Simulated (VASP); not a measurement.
# C₂NH₅: training a force field on the fly

C₂NH₅, molecule in box, 8 atoms in the cell. PBE, machine-learned force field trained on the fly; PAW potentials C, N, H (PBE set).

## Input

INCAR.step1:
```
PREC = Normal ; ENCUT = 400
EDIFF = 1E-5 ; LREAL = F
ALGO = Fast ; NELMIN = 4
NELM = 100 ; ISYM = 0
ISMEAR = 0 ; SIGMA = 0.05
LWAVE = F ; LCHARG = F
IBRION = 0 ; ISIF = 2
TEBEG = 300 ; POTIM = 0.7
RANDOM_SEED = 328269 0 0 ; MDALGO = 1
ANDERSEN_PROB = 0.1 ; NSW = 160
ML_LMLFF = T ; ML_MODE = train
ML_CTIFOR = 1E-6 ; ML_WTSIF = 1E-10
ML_NMDINT = 1 ; ML_ICRITERIA = 0
```

INCAR.step2:
```
PREC = Normal ; ENCUT = 400
EDIFF = 1E-5 ; LREAL = F
ALGO = Fast ; NELMIN = 4
NELM = 100 ; ISYM = 0
ISMEAR = 0 ; SIGMA = 0.05
LWAVE = F ; LCHARG = F
IBRION = 0 ; ISIF = 2
TEBEG = 180 ; POTIM = 0.7
RANDOM_SEED = 105532 0 0 ; MDALGO = 3
LANGEVIN_GAMMA = 10 10 10 ; NSW = 2000
TEEND = 375 ; ML_LMLFF = T
ML_MODE = train ; ML_CTIFOR = 0.02
ML_WTSIF = 1E-10 ; ML_NMDINT = 2
```

INCAR.step3:
```
PREC = Normal ; ENCUT = 400
EDIFF = 1E-5 ; LREAL = F
ALGO = Fast ; NELMIN = 4
NELM = 100 ; ISYM = 0
ISMEAR = 0 ; SIGMA = 0.05
LWAVE = F ; LCHARG = F
ML_LMLFF = T ; ML_MODE = refit
ML_WTSIF = 1E-10
```

INCAR.step4:
```
PREC = Normal ; ENCUT = 400
ISYM = 0 ; ISMEAR = 0
SIGMA = 0.05 ; LWAVE = F
LCHARG = F ; ML_LMLFF = T
ML_MODE = run ; NWRITE = 2
IBRION = -1 ; NSW = 0
```

INCAR.step5:
```
PREC = Normal ; ENCUT = 400
EDIFF = 1E-5 ; LREAL = F
ALGO = Fast ; NELMIN = 4
NELM = 100 ; ISYM = 0
ISMEAR = 0 ; SIGMA = 0.05
LWAVE = F ; LCHARG = F
```

INCAR.step6:
```
PREC = Normal ; ENCUT = 400
ISYM = 0 ; ISMEAR = 0
SIGMA = 0.05 ; LWAVE = F
LCHARG = F ; ML_LMLFF = T
ML_MODE = run ; NWRITE = 0
IBRION = 2 ; NSW = 300
EDIFFG = -2E-4 ; ISIF = 2
```

KPOINTS:
```
k-points
0
Gamma
  1 1 1
```

POSCAR.step1:
```
H5C2N
1.0
    9.0000000000      0.0000000000      0.0000000000
    0.0000000000      9.0000000000      0.0000000000
    0.0000000000      0.0000000000      9.0000000000
C N H
2 1 5
Direct
    0.4333055500      0.5887500000      0.4340888900
    0.5815277800      0.4429055600      0.5849111100
    0.5617833300      0.5403944400      0.4597444500
    0.3360944500      0.5602611100      0.5024666600
    0.4152722200      0.6626611100      0.3399111100
    0.4785722200      0.4212166700      0.6470888900
    0.6273611100      0.3373388900      0.5460111100
    0.6639055500      0.4910611100      0.6600888900
```

Commands (each step's output is kept before the next begins):
```
cat potpaw_PBE.64/C/POTCAR potpaw_PBE.64/N/POTCAR potpaw_PBE.64/H/POTCAR > POTCAR
cp INCAR.step1 INCAR
cp POSCAR.step1 POSCAR
mpirun -np 4 vasp_gam > vasp.out
cp ML_ABN ../ML_AB
cp CONTCAR POSCAR
cp ../ML_AB ML_AB
cp INCAR.step2 INCAR
mpirun -np 4 vasp_gam > vasp.out
cp ML_ABN ../ML_AB
cp CONTCAR POSCAR
cp ../ML_AB ML_AB
cp INCAR.step3 INCAR
mpirun -np 4 vasp_gam > vasp.out
cp ML_FFN ../ML_FF
cp ../ML_FF ML_FF
rm ML_AB
cp INCAR.step4 INCAR
mpirun -np 4 vasp_gam > vasp.out
cp INCAR.step5 INCAR
mpirun -np 4 vasp_gam > vasp.out
cp INCAR.step6 INCAR
cp POSCAR.step1 POSCAR
mpirun -np 4 vasp_gam > vasp.out
cp CONTCAR ../POSCAR.min
cp CONTCAR POSCAR
cp INCAR.step5 INCAR
mpirun -np 4 vasp_gam > vasp.out
cp INCAR.step4 INCAR
mpirun -np 4 vasp_gam > vasp.out
```

## Result

- Force error of the fit (eV/Å): 0.012
- Energy error of the fit (eV/atom): 0.0001
- DFT steps: 520

The training runs are MD at 180 to 375 K, 1.5 ps in all.

Between the last frame of the training run and the structure relaxed on the force field, the force field gives 0.243 eV and DFT 0.242 eV.

ML_LOGFILE.step1:
```
# STATUS This line describes the overall status of each step.
# STATUS
# STATUS nstep ..... MD time step or input structure counter
# STATUS state ..... One-word description of step action
# STATUS             - "accurate"  (1) : Errors are low, force field is used
# STATUS             - "threshold" (2) : Errors exceeded threshold, structure is sampled from ab initio
# STATUS             - "learning"  (3) : Stored configurations are used for training force field
# STATUS             - "critical"  (4) : Errors are high, ab initio sampling and learning is enforced
# STATUS             - "predict"   (5) : Force field is used in prediction mode only, no error checking
# STATUS             - "predfast"  (6) : Prediction mode only, no error checking, no error estimates
# STATUS             - "interval"  (7) : Errors exceeded threshold, but too close to last sampling (ML_NMDINT)
# STATUS is ........ Integer representation of above one-word description (integer in parenthesis)
# STATUS doabin .... Perform ab initio calculation (T/F)
# STATUS iff ....... Force field available (T/F, False after startup hints to possible convergence problems)
[... 34 lines left out ...]
BEEF                  157   1.34963188E-05   1.42086196E-02   7.07688042E-03   1.00000000E-06   1.32968687E-01   8.21501456E-02
BEEF                  158   1.30935712E-05   1.40981766E-02   7.12312346E-03   1.00000000E-06   1.30882514E-01   8.13433154E-02
BEEF                  159   1.22365450E-05   1.33790454E-02   6.86306801E-03   1.00000000E-06   1.31075617E-01   8.16881934E-02
BEEF                  160   1.11865203E-05   1.24201621E-02   6.43091185E-03   1.00000000E-06   1.29137118E-01   8.06509041E-02
ERR                   157   1.61686476E-04   2.26487539E-02   1.62585083E+00
ERR                   158   1.62370567E-04   2.27248987E-02   1.66286384E+00
ERR                   159   1.61290695E-04   2.27801327E-02   1.62147004E+00
ERR                   160   1.60403767E-04   2.27252493E-02   1.62342692E+00
```

ML_LOGFILE.step2:
```
# STATUS This line describes the overall status of each step.
# STATUS
# STATUS nstep ..... MD time step or input structure counter
# STATUS state ..... One-word description of step action
# STATUS             - "accurate"  (1) : Errors are low, force field is used
# STATUS             - "threshold" (2) : Errors exceeded threshold, structure is sampled from ab initio
# STATUS             - "learning"  (3) : Stored configurations are used for training force field
# STATUS             - "critical"  (4) : Errors are high, ab initio sampling and learning is enforced
# STATUS             - "predict"   (5) : Force field is used in prediction mode only, no error checking
# STATUS             - "predfast"  (6) : Prediction mode only, no error checking, no error estimates
# STATUS             - "interval"  (7) : Errors exceeded threshold, but too close to last sampling (ML_NMDINT)
# STATUS is ........ Integer representation of above one-word description (integer in parenthesis)
# STATUS doabin .... Perform ab initio calculation (T/F)
# STATUS iff ....... Force field available (T/F, False after startup hints to possible convergence problems)
[... 34 lines left out ...]
BEEF                 1997   1.47233234E-05   9.71834427E-03   4.21238466E-03   1.33224610E-02   7.42774441E-02   3.84489667E-02
BEEF                 1998   1.43508357E-05   9.02728927E-03   3.93313868E-03   1.33224610E-02   7.29356788E-02   3.75862554E-02
BEEF                 1999   1.41930764E-05   8.61084473E-03   3.83509939E-03   1.33224610E-02   7.18208080E-02   3.70412894E-02
BEEF                 2000   1.36587050E-05   8.47238551E-03   3.92031002E-03   1.25698673E-02   7.09966095E-02   3.67588734E-02
ERR                  1694   2.53281600E-04   2.51243770E-02   1.58643432E+00
ERR                  1760   2.51873117E-04   2.51625286E-02   1.57943269E+00
ERR                  1902   2.53109207E-04   2.51827618E-02   1.58803517E+00
ERR                  2000   2.53302543E-04   2.52403594E-02   1.59152149E+00
```

ML_LOGFILE.step3:
```
# STATUS This line describes the overall status of each step.
# STATUS
# STATUS nstep ..... MD time step or input structure counter
# STATUS state ..... One-word description of step action
# STATUS             - "accurate"  (1) : Errors are low, force field is used
# STATUS             - "threshold" (2) : Errors exceeded threshold, structure is sampled from ab initio
# STATUS             - "learning"  (3) : Stored configurations are used for training force field
# STATUS             - "critical"  (4) : Errors are high, ab initio sampling and learning is enforced
# STATUS             - "predict"   (5) : Force field is used in prediction mode only, no error checking
# STATUS             - "predfast"  (6) : Prediction mode only, no error checking, no error estimates
# STATUS             - "interval"  (7) : Errors exceeded threshold, but too close to last sampling (ML_NMDINT)
# STATUS is ........ Integer representation of above one-word description (integer in parenthesis)
# STATUS doabin .... Perform ab initio calculation (T/F)
# STATUS iff ....... Force field available (T/F, False after startup hints to possible convergence problems)
[... 20 lines left out ...]
# BEEF bee_ave_stress ... Bayesian error estimate of stresses (average) (kB)
# BEEF              nstep       bee_energy    bee_max_force    bee_ave_force        threshold   bee_max_stress   bee_ave_stress
# BEEF                  2                3                4                5                6                7                8
# SPRSC This line shows the results of sparsification regarding the number
# SPRSC of reference structures and local reference configurations.
# SPRSC
STATUS                  0  learning  3      T      F         0         0
STATUS                  1  accurate  1      F      T         1         1
SPRSC                   0       519       519 C        280       280 N        120       120 H        678       678
ERR                     0   1.26148897E-04   1.17208346E-02   1.54969666E+00
```

Limits: the nuclei move classically.

VASP 6.6.1 took 1117 s on 4 cores (Intel Xeon Platinum 8488C (Sapphire Rapids)), a shared host.
